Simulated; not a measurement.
Structure: Li3P in the BiF3-type structure, at its r2SCAN minimum. Space group Fm-3m (No. 225), cubic; a = 5.931 Å in the conventional setting, 13.04 Å³ an atom. Li is surrounded by 4 Li at 2.57 Å and 4 P at 2.57 Å; Li is surrounded by 8 Li at 2.57 Å and 6 P at 2.97 Å; P is surrounded by 14 Li at 2.57–2.97 Å.

```
Li P
1.0
     0.00000    2.96558    2.96558
     2.96558    0.00000    2.96558
     2.96558    2.96558    0.00000
Li P
3 1
Direct
  0.25000 0.25000 0.25000
  0.75000 0.75000 0.75000
  0.50000 0.50000 0.50000
  0.00000 0.00000 0.00000
```

The questions ask for values computed with an electronic-structure code on this geometry. These are computed values for a spin-unpolarised cell that may be hypothetical; none is a measurement.

Given (8×8×8 mesh): The PBE gap is indirect, 1.51 eV (K–Γ (0.80 of the way from K) to X), below the direct gap of 3.29 eV at Γ.

Question: How does the gap change from PBE to HSE06 (6×6×6)?

Answer: HSE06 gives an indirect gap of 2.15 eV, from K–Γ (0.83 of the way from K) to X; the least direct gap is 4.16 eV at Γ. The gap differs by +0.64 eV from PBE's.

Question: Estimate the gap with PBE0 on 6×6×6.

Answer: The PBE0 gap is indirect, 2.81 eV (K–Γ (0.83 of the way from K) to X), below the direct gap of 4.83 eV at Γ. The gap differs by +1.30 eV from PBE's.

Question: What does G0W0@PBE with 386 empty bands, a screening cutoff of 220 eV and a 4×4×4 mesh give?

Answer: 2.38 eV (PBE's gap over the path plus the quasiparticle shift read on the mesh). G0W0 moves the gap on the mesh from 1.50 eV (PBE) to 2.37 eV (Γ to X). Renormalisation factors Z lie between 0.72 and 0.77. G0W0 values are finite-basis, finite-mesh values.

Question: Roughly how does the cost of the DDH-PBE0 run (6×6×6) compare with r2SCAN's (8×8×8)?

Answer: About 30 times as much (2.4 core-minutes against 4 core-seconds, on 2 threads of Arm Neoverse V1, on a shared host).

Question: How strongly does the crystal screen a field with clamped ions (r2SCAN)?

Answer: The electronic dielectric tensor ε∞ is 6.77 in all directions. Born charges, averaged over directions: Li +0.74 to +1.30, P -2.78 e.

Question: Relaxed again with PBEsol, is the cell stable at the zone centre, and where do its optical modes lie?

Answer: All optical modes at Γ are real, from 219 to 421 cm⁻¹ without the longitudinal term; this says nothing of other wave vectors. With the long-range field the highest mode reaches 435 cm⁻¹. By the program's warning the force constants, and with them frequencies and ε⁰, aren't converged on this mesh.

Where an edge lies off the special points, it is a point of the mesh or the k point where a search put PBE's edge or least direct gap, reused for the other functionals, whose own edges may lie a little apart; PBE's own value is read along its path and can be a few hundredths of an eV high.

The meshes of the hybrids are coarse, so their gaps aren't converged to the digits shown.
